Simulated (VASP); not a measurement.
# GaAs: parallel tempering

GaAs, F-43m (no. 216), 8 atoms in the cell. PBE, parallel tempering; PAW potentials As, Ga (PBE set).

Ensemble: parallel tempering; Temperatures (K): 300, 330, 363, 399; Steps between swap attempts: 5.

## Input

01/INCAR:
```
GGA = PE
PREC = Normal
ENCUT = 210
EDIFF = 1e-05
NELMIN = 4
NELM = 60
ALGO = Normal
LREAL = Auto
LASPH = .TRUE.
ISMEAR = 0
SIGMA = 0.05
ISYM = 0
LWAVE = .FALSE.
LCHARG = .FALSE.
IBRION = 0
NSW = 400
POTIM = 3.0
ISIF = 2
RANDOM_SEED = 334079 0 0
MDALGO = 1
ANDERSEN_PROB = 0.1
IMAGES = 4
LTEMPER = .TRUE.
NTEMPER = 5
TEBEG = 300
TEEND = 300
```

02/INCAR:
```
GGA = PE
PREC = Normal
ENCUT = 210
EDIFF = 1e-05
NELMIN = 4
NELM = 60
ALGO = Normal
LREAL = Auto
LASPH = .TRUE.
ISMEAR = 0
SIGMA = 0.05
ISYM = 0
LWAVE = .FALSE.
LCHARG = .FALSE.
IBRION = 0
NSW = 400
POTIM = 3.0
ISIF = 2
RANDOM_SEED = 334080 0 0
MDALGO = 1
ANDERSEN_PROB = 0.1
IMAGES = 4
LTEMPER = .TRUE.
NTEMPER = 5
TEBEG = 330
TEEND = 330
```

03/INCAR:
```
GGA = PE
PREC = Normal
ENCUT = 210
EDIFF = 1e-05
NELMIN = 4
NELM = 60
ALGO = Normal
LREAL = Auto
LASPH = .TRUE.
ISMEAR = 0
SIGMA = 0.05
ISYM = 0
LWAVE = .FALSE.
LCHARG = .FALSE.
IBRION = 0
NSW = 400
POTIM = 3.0
ISIF = 2
RANDOM_SEED = 334081 0 0
MDALGO = 1
ANDERSEN_PROB = 0.1
IMAGES = 4
LTEMPER = .TRUE.
NTEMPER = 5
TEBEG = 363
TEEND = 363
```

04/INCAR:
```
GGA = PE
PREC = Normal
ENCUT = 210
EDIFF = 1e-05
NELMIN = 4
NELM = 60
ALGO = Normal
LREAL = Auto
LASPH = .TRUE.
ISMEAR = 0
SIGMA = 0.05
ISYM = 0
LWAVE = .FALSE.
LCHARG = .FALSE.
IBRION = 0
NSW = 400
POTIM = 3.0
ISIF = 2
RANDOM_SEED = 334082 0 0
MDALGO = 1
ANDERSEN_PROB = 0.1
IMAGES = 4
LTEMPER = .TRUE.
NTEMPER = 5
TEBEG = 399
TEEND = 399
```

INCAR:
```
GGA = PE
PREC = Normal
ENCUT = 210
EDIFF = 1E-5
NELMIN = 4
NELM = 60
ALGO = Normal
LREAL = Auto
LASPH = T
ISMEAR = 0
SIGMA = 0.05
ISYM = 0
LWAVE = F
LCHARG = F
IBRION = 0
NSW = 400
POTIM = 3.0
ISIF = 2
RANDOM_SEED = 334079 0 0
MDALGO = 1
ANDERSEN_PROB = 0.1
IMAGES = 4
LTEMPER = T
NTEMPER = 5
TEBEG = 300
TEEND = 300
```

KPOINTS:
```
k-points
0
Monkhorst-Pack
  2 2 2
```

01/POSCAR:
```
GaAs
1.0
    5.6537000000      0.0000000000      0.0000000000
    0.0000000000      5.6537000000      0.0000000000
    0.0000000000      0.0000000000      5.6537000000
As Ga
4 4
Direct
    0.2500000000      0.2500000000      0.2500000000
    0.2500000000      0.7500000000      0.7500000000
    0.7500000000      0.2500000000      0.7500000000
    0.7500000000      0.7500000000      0.2500000000
    0.0000000000      0.0000000000      0.0000000000
    0.0000000000      0.5000000000      0.5000000000
    0.5000000000      0.0000000000      0.5000000000
    0.5000000000      0.5000000000      0.0000000000
```

02/POSCAR:
```
GaAs
1.0
    5.6537000000      0.0000000000      0.0000000000
    0.0000000000      5.6537000000      0.0000000000
    0.0000000000      0.0000000000      5.6537000000
As Ga
4 4
Direct
    0.2500000000      0.2500000000      0.2500000000
    0.2500000000      0.7500000000      0.7500000000
    0.7500000000      0.2500000000      0.7500000000
    0.7500000000      0.7500000000      0.2500000000
    0.0000000000      0.0000000000      0.0000000000
    0.0000000000      0.5000000000      0.5000000000
    0.5000000000      0.0000000000      0.5000000000
    0.5000000000      0.5000000000      0.0000000000
```

03/POSCAR:
```
GaAs
1.0
    5.6537000000      0.0000000000      0.0000000000
    0.0000000000      5.6537000000      0.0000000000
    0.0000000000      0.0000000000      5.6537000000
As Ga
4 4
Direct
    0.2500000000      0.2500000000      0.2500000000
    0.2500000000      0.7500000000      0.7500000000
    0.7500000000      0.2500000000      0.7500000000
    0.7500000000      0.7500000000      0.2500000000
    0.0000000000      0.0000000000      0.0000000000
    0.0000000000      0.5000000000      0.5000000000
    0.5000000000      0.0000000000      0.5000000000
    0.5000000000      0.5000000000      0.0000000000
```

04/POSCAR:
```
GaAs
1.0
    5.6537000000      0.0000000000      0.0000000000
    0.0000000000      5.6537000000      0.0000000000
    0.0000000000      0.0000000000      5.6537000000
As Ga
4 4
Direct
    0.2500000000      0.2500000000      0.2500000000
    0.2500000000      0.7500000000      0.7500000000
    0.7500000000      0.2500000000      0.7500000000
    0.7500000000      0.7500000000      0.2500000000
    0.0000000000      0.0000000000      0.0000000000
    0.0000000000      0.5000000000      0.5000000000
    0.5000000000      0.0000000000      0.5000000000
    0.5000000000      0.5000000000      0.0000000000
```

Commands:
```
cat potpaw_PBE.64/As/POTCAR potpaw_PBE.64/Ga/POTCAR > POTCAR
mpirun -np 4 vasp_std > vasp.out
```

## Result

Mean potential energy by target temperature, over all images (they swap their temperatures):

| Target temperature (K) | Mean potential energy (eV/atom) |
|---|---|
| 300 | -4.0092 |
| 330 | -4.0027 |
| 363 | -4.0000 |
| 399 | -3.9985 |

01/OSZICAR:
```
N       E                     dE             d eps       ncg     rms          rms(c)
DAV:   1     0.789152768124E+02    0.78915E+02   -0.72840E+03   168   0.620E+02
DAV:   2    -0.264847211704E+02   -0.10540E+03   -0.99358E+02   209   0.135E+02
DAV:   3    -0.330680104599E+02   -0.65833E+01   -0.65357E+01   206   0.369E+01
DAV:   4    -0.331654639169E+02   -0.97453E-01   -0.97327E-01   209   0.458E+00
DAV:   5    -0.331667092952E+02   -0.12454E-02   -0.12453E-02   193   0.479E-01    0.791E+00
DAV:   6    -0.325220265099E+02    0.64468E+00   -0.96294E-01   208   0.382E+00    0.467E+00
DAV:   7    -0.323765225210E+02    0.14550E+00   -0.59036E-01   240   0.314E+00    0.111E+00
DAV:   8    -0.323751845894E+02    0.13379E-02   -0.51355E-02   235   0.101E+00    0.208E-01
DAV:   9    -0.323766833802E+02   -0.14988E-02   -0.29161E-03   193   0.302E-01    0.866E-02
DAV:  10    -0.323769699120E+02   -0.28653E-03   -0.33843E-04   208   0.101E-01    0.190E-02
DAV:  11    -0.323770210532E+02   -0.51141E-04   -0.11773E-04   193   0.513E-02    0.174E-02
DAV:  12    -0.323770200318E+02    0.10214E-05   -0.73510E-06   134   0.138E-02
[... left out ...]
    371 T=   356. E= -.31633031E+02 F= -.31954919E+02 E0= -.31954919E+02  EK= 0.32189E+00 SP= 0.00E+00 SK= 0.00E+00
    399 T=   405. E= -.31689378E+02 F= -.32055664E+02 E0= -.32055664E+02  EK= 0.36629E+00 SP= 0.00E+00 SK= 0.00E+00
[... last step whole ...]
       N       E                     dE             d eps       ncg     rms          rms(c)
DAV:   1    -0.320462416979E+02    0.94264E-02   -0.57291E-02   198   0.150E+00    0.703E-02
DAV:   2    -0.320467587368E+02   -0.51704E-03   -0.55863E-03   203   0.342E-01    0.413E-02
DAV:   3    -0.320467454991E+02    0.13238E-04   -0.71361E-05   208   0.468E-02    0.279E-02
DAV:   4    -0.320467358412E+02    0.96579E-05   -0.36120E-05   208   0.307E-02
    400 T=   409. E= -.31676211E+02 F= -.32046736E+02 E0= -.32046736E+02  EK= 0.37052E+00 SP= 0.00E+00 SK= 0.00E+00
```

Limits: 1200 fs of 8 atoms are too short for converged averages.

VASP 6.6.1 took 1378 s on 4 cores (Intel Xeon 6975P-C (Granite Rapids)), a shared host.
